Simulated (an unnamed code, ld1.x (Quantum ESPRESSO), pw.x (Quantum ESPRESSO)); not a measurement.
# pw.x on bcc Al: one setting changed

Potential: norm-conserving Troullier–Martins (Kleinman–Bylander form), ld1.x (Quantum ESPRESSO) 7.5, PBE; core [Ne], reference 3s2 3p1; waves: 3s (bound): rc 1.85 bohr; 3p (bound): rc 1.80 bohr; 3d channel at 0.45 Ry: rc 1.55 bohr; local part: all-electron potential smoothed inside 1.35 bohr (lloc = -1); core correction: a·sin(br)/r model core, default radius (core density twice the valence density).

The reference run (k-mesh 14³, cutoffs 50/200 Ry, Fermi–Dirac 0.01 Ry, mixing_beta 0.4, conv_thr 1e-9, no spin) gives -0.79 GPa at 16.945 Å³/atom, where all-electron LAPW gives 0.07 GPa. This run, with its own iteration cap, changes tot_charge to 3, a wrong or extreme entry chosen on purpose.

```
&control
  calculation='scf', prefix='x', pseudo_dir='./', outdir='./tmp', tstress=.true., disk_io='none'
/
&system
  ibrav=0, nat=1, ntyp=1, ecutwfc=50, ecutrho=200, nbnd=8,
  occupations='smearing', smearing='fd', degauss=0.01, tot_charge=3
/
&electrons
  conv_thr=1e-09, mixing_beta=0.4, electron_maxstep=70
/
ATOMIC_SPECIES
Al 1.0 Al.UPF
CELL_PARAMETERS angstrom
  -1.61805716 1.61805716 1.61805716
  1.61805716 -1.61805716 1.61805716
  1.61805716 1.61805716 -1.61805716
ATOMIC_POSITIONS crystal
Al 0.0000 0.0000 0.0000
K_POINTS automatic
14 14 14 0 0 0
```

```bash
pw.x < Al.scf.in > Al.scf.out
```

**Question.** How does the run end?

**Answer.** It stops with "efermig: internal error, cannot bracket Ef".

```
Message from routine setup:
     using ibrav=0 with symmetry is DISCOURAGED, use correct ibrav instead
     lattice parameter (alat)  =       5.2961  a.u.
     unit-cell volume          =     114.3505 (a.u.)^3
     number of electrons       =         0.00
     number of Kohn-Sham states=            8
     kinetic-energy cutoff     =      50.0000  Ry
     charge density cutoff     =     200.0000  Ry
     scf convergence threshold =      1.0E-09
     Exchange-correlation= PBE
     number of k points=   104  Fermi-Dirac smearing, width (Ry)=  0.0100
     iteration #  1     ecut=    50.00 Ry     beta= 0.40
     Error in routine efermig (1):
     internal error, cannot bracket Ef
```

The run took about 1.8 s on one core of a shared host (Neoverse-V1, 32 threads, 247 GiB, load 17).
